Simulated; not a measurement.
**HfSi (CsCl type): a single-point run**

Wanted: a converged single-point run for HfSi (CsCl type), and a check of what comes out. The structure is shown as the input types it.

Computed with an electronic-structure code (Kohn-Sham DFT, with the functional, basis and potentials that each input names, unless a step's input says otherwise).

2 further runs of the same task are left out: 2 that didn't finish. Runs told in other sessions of the task aren't counted.

### Step 1. The starting structure

Symmetry: Pm-3m, No. 221, cubic system. The conventional cell has a = 3.271 Å, b = 3.271 Å, c = 3.271 Å, α = 90.00°, β = 90.00°, γ = 90.00°. Hf (site symmetry m-3m) is surrounded by 8 Si at 2.83 Å. Around Si (site symmetry m-3m) lie 8 Hf at 2.83 Å.

Coordinates:

```xyz
2
Lattice="3.2714 0.0000 0.0000 0.0000 3.2714 0.0000 0.0000 0.0000 3.2714" Properties=species:S:1:pos:R:3 pbc="T T T"
Hf    0.0000    0.0000    0.0000
Si    1.6357    1.6357    1.6357
```

### Step 2. The run

Input file input.yaml:

```yaml
crystal:
  lattice:
    - [3.2714395855, 0.0, 0.0]
    - [0.0, 3.2714395855, 0.0]
    - [0.0, 0.0, 3.2714395855]
  atoms:
    - { symbol: Hf, position: [0.0, 0.0, 0.0] }
    - { symbol: Si, position: [0.5, 0.5, 0.5] }
basis:
  ecutwfc: 500
  ecutrho_ratio: 4
kpoints:
  mp_grid: { grid: [10, 10, 10] }
hamiltonian:
  xc: r2scan
  hubbard: { sites: [{ species: Hf, l: d, u_eff: -5.0 }] }
scf:
  occupations: { method: gaussian, width: 0.05 }
  max_iter: 80
output:
  forces: true
  stress: true
```

Started as:

```sh
$ dft run input.yaml --threads 2 --pin off --max-ram 2662MiB --backend cpu --events-out ev --progress --plain --runs-dir out
```

**Question.** How will this run end, and is anything wrong with its input?

This run ends as converged. Convergence says nothing about whether the input makes sense.

In the input, hamiltonian.hubbard.sites is [{species: Hf, l: d, u_eff: -5.0}]. The U is negative: it rewards fractional occupations of the shell, where a positive U penalises them, and shifts its filled levels up and its empty ones down.

To check: delete hamiltonian.hubbard.sites.

Of two timed runs behind this (inputs of 2 atoms), the shorter took 2.2 s of wall time and the longer 3.4 s, on 2 threads of Arm Neoverse V2. Among them: r2SCAN single point, 2.2 s. The hosts were shared with other jobs. The program was a development build.
